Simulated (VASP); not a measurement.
A run of VASP 6.6.1 is set up as follows.

File INCAR:

```
ALGO     = Fast           # electronic algorithm
EDIFF    = 1E-4           # SCF threshold, eV
EDIFFG   = -0.08          # ionic threshold
ENCUT    = 520            # plane-wave cutoff, eV
GGA      = PE             # functional
IBRION   = 2              # ionic algorithm
ISIF     = 3              # what is computed and relaxed
ISMEAR   = 0              # smearing method
LASPH    = T              # aspherical terms in the spheres
LCHARG   = F              # write CHGCAR
LREAL    = F              # projectors in reciprocal space
LWAVE    = F              # write WAVECAR
NELM     = 60             # most SCF steps
NSW      = 24             # ionic steps
PREC     = Normal         # precision mode
SIGMA    = 0.15           # smearing width, eV
```

The input KPOINTS:

```
k-points
0
Gamma
  4 4 3
```

Contents of POSCAR:

```
MgZn2O3
1.0
    3.6641084200      0.0000000000      0.0000000000
   -1.8320542100      3.1732109700      0.0000000000
    0.0000000000      0.0000000000      6.0849250400
Mg Zn O
1 2 3
Direct
    0.6666666700      0.3333333300      0.5000000000
    0.0000000000      0.0000000000      0.5000000000
    0.6666666700      0.3333333300      0.0000000000
    0.3333333300      0.6666666700      0.2820030300
    0.3333333300      0.6666666700      0.7179969700
    0.0000000000      0.0000000000      0.0000000000
```

Potentials or basis: VASP PAW PBE potentials, release 64 (Mg, Zn, O).

Launch:

```sh
$ cat potpaw_PBE.64/Mg/POTCAR potpaw_PBE.64/Zn/POTCAR potpaw_PBE.64/O/POTCAR > POTCAR
$ mpirun -np 1 vasp_std > vasp.out
```

Task: Estimate the band gap on the k mesh.

Result: None (metal or under the smearing width).

Task: What does it give for the relaxed cell?

Result: a = 3.613 Å, b = 3.613 Å, c = 6.926 Å, α = 90.00°, β = 90.00°, γ = 120.00°.

Task: Predict the space group after relaxing (to 0.05 Å).

Result: P-6m2 (No. 187).

The path:
| step | energy change (eV) | largest force (eV/Å) | pressure (GPa) | volume (Å³) |
| --- | --- | --- | --- | --- |
| 1 | 0.0000 | 2.1557 | 1.10 | 70.75 |
| 2 | -0.2853 | 0.5147 | 0.15 | 71.57 |
| 3 | -0.2897 | 0.2546 | 0.17 | 71.68 |
| 4 | -0.3700 | 0.0822 | 1.22 | 71.95 |
| 5 | -0.4782 | 0.5362 | 4.94 | 72.53 |
| 6 | -0.5314 | 0.2545 | 3.42 | 74.20 |
| 7 | -0.5687 | 0.2085 | 1.48 | 77.07 |
| 8 | -0.5685 | 0.2854 | 0.65 | 77.58 |
| 9 | -0.5689 | 0.2403 | 0.92 | 77.33 |
| 10 | -0.5689 | 0.2314 | 1.08 | 77.23 |
| 11 | -0.5753 | 0.1252 | 0.16 | 77.97 |
| 12 | -0.5761 | 0.0782 | -0.11 | 78.28 |

Caveat: the k mesh is coarse (spacing up to 0.50 Å⁻¹), so the values aren't converged; the relaxation stopped at a loose force limit of 0.08 eV/Å, so its end isn't a converged minimum.

Timing: the PBE cell relaxation behind this (6 atoms in its input) took 52 s of wall time on one MPI rank of Intel Xeon Platinum 8488C (Sapphire Rapids). The host was shared with other jobs, which can slow a run.
